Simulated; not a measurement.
**Relaxing Mo3As**

Computed with an electronic-structure code, DFT PBE, scalar-relativistic, plane waves, PAW. Cutoff 420 eV, Γ-centred k mesh, Gaussian smearing, no spin polarisation in the final step.

Mo3As was placed on the A15 structure type (Pm-3n, No. 223), with As in place of Si, Mo in place of Cr, at a guessed volume.

```
Mo As
1.0
     5.12595    0.00000    0.00000
     0.00000    5.12595    0.00000
     0.00000    0.00000    5.12595
Mo As
6 2
Direct
  0.00000 0.50000 0.25000
  0.00000 0.50000 0.75000
  0.25000 0.00000 0.50000
  0.75000 0.00000 0.50000
  0.50000 0.75000 0.00000
  0.50000 0.25000 0.00000
  0.00000 0.00000 0.00000
  0.50000 0.50000 0.50000
```

Cell and atoms relax at zero pressure; the relaxation can't lower the symmetry of the start. After a coarse first stage the cell is made exact in the group found at 0.06 Å.

The zero of energy is the elements' standard structures at the same level; no fitted shifts are applied.

(1) Describe the relaxed structure.

(2) What are its volume, energy, density and gap?

Answers

(1) It keeps Pm-3n (No. 223). The result has the A15 structure. Conventional cell: a = 4.960 Å. Mo has 2 Mo at 2.48 Å, 4 As at 2.77 Å and 8 Mo at 3.04 Å; around As lie 12 Mo at 2.77 Å.

```xyz
8
Lattice="4.9603 0.0000 0.0000 0.0000 4.9603 0.0000 0.0000 0.0000 4.9603" Properties=species:S:1:pos:R:3 pbc="T T T"
Mo    0.0000    2.4802    1.2401
Mo    0.0000    2.4802    3.7203
Mo    1.2401    0.0000    2.4802
Mo    3.7203    0.0000    2.4802
Mo    2.4802    3.7203    0.0000
Mo    2.4802    1.2401    0.0000
As    0.0000    0.0000    0.0000
As    2.4802    2.4802    2.4802
```

(2) The volume per atom is 15.26 Å³. The density is 9.87 g/cm³. The energy over the elements is -0.01 eV/atom. The gap on the 8×8×8 mesh is 0 eV (a metal).

The final run used a 8×8×8 mesh on its 8-atom cell and 0.10 eV smearing. For metals, differences of a few meV/atom aren't resolved. A later test with randomly moved atoms came back to it. The steps took about 120 core-seconds in all.

Cost: 5 runs of about 12 core-minutes in all, on Arm Neoverse V1 (shared hosts).